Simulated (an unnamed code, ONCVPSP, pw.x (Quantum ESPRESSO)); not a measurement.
Equation-of-state test of one ONCV potential (P)

| Property | Result |
| --- | --- |
| Element | phosphorus (P) |
| Generator | ONCVPSP 4.0.1 |
| Type | optimised norm-conserving Vanderbilt (ONCV) |
| Functional | PBE |
| Relativity | scalar-relativistic |
| Frozen core | [Ne] |
| Valence charge | 5 |
| Reference configuration | 3s2 3p3 |
| Partial waves | 3s: rc 1.75 bohr, ncon 3, nbas 6, qcut 3 1/bohr, 2 projectors, debl 0.5 Ha; 3p: rc 1.65 bohr, ncon 3, nbas 6, qcut 5.4 1/bohr, 1 projector; d scattering state at 0.17 Ha: rc 1.45 bohr, ncon 3, nbas 7, qcut 6 1/bohr, 2 projectors, debl 3.1 Ha |
| Local potential | polynomial inside 1.30 bohr (lpopt 5, dvloc0 4 Ha) |
| Core correction | Teter function, fcfact 4.25, rcfact 1.65 |

In the s channel the program set the typed energies aside and used -0.513, 0.250 Ha.

Crystal test: sc P in pw.x 7.5, no spin, 13³ k-points, Fermi–Dirac smearing 0.01 Ry, cutoffs 105/420 Ry. The reference is all-electron LAPW (unnamed code) with the same functional, mesh and smearing; V0 and B0 come from Birch–Murnaghan fits to the pressures at five volumes. Errors are pseudo minus all-electron; Δ is the rms difference of the E(V) curves that follow from these fits, minima aligned, over ±6 % about the mean V0. Mesh and smearing are coarse, so the numbers serve the comparison and aren't converged zero-temperature values; the lattice is a test structure that the element need not adopt.

| V (Å³/atom) | P all-electron (GPa) | P pseudo (GPa) |
| --- | --- | --- |
| 13.890 | 7.01 | 5.65 |
| 14.255 | 3.42 | 2.18 |
| 14.621 | 0.27 | -0.86 |
| 14.987 | -2.41 | -3.45 |
| 15.352 | -4.62 | -5.57 |

All-electron: a0 = 2.447 Å (V0 = 14.66 Å³/atom), B0 = 113.3 GPa.

Pseudopotential: mean pressure error (GPa): -1.14; a0 (Å): 2.439; a0 error (%): -0.33; B0 error (%): +1.8; Δ (meV/atom): 3.7.

Q: At the middle volume, how do free energy and pressure move when the wave cutoff is lowered (ecutrho kept at four times it)?

A:

```json
{"cutoff (Ry)": "47", "shift of F (meV/atom)": "+75.6", "shift of P (GPa)": "-2.26"}
{"cutoff (Ry)": "63", "shift of F (meV/atom)": "+9.6", "shift of P (GPa)": "-0.48"}
{"cutoff (Ry)": "84", "shift of F (meV/atom)": "+4.2", "shift of P (GPa)": "-0.19"}
```

The run at the middle volume (84 k-points, 6 iterations) took about 8.1 s on one core of a shared host (Intel(R) Xeon(R) 6975P-C, 192 threads, 756 GiB, load 124).
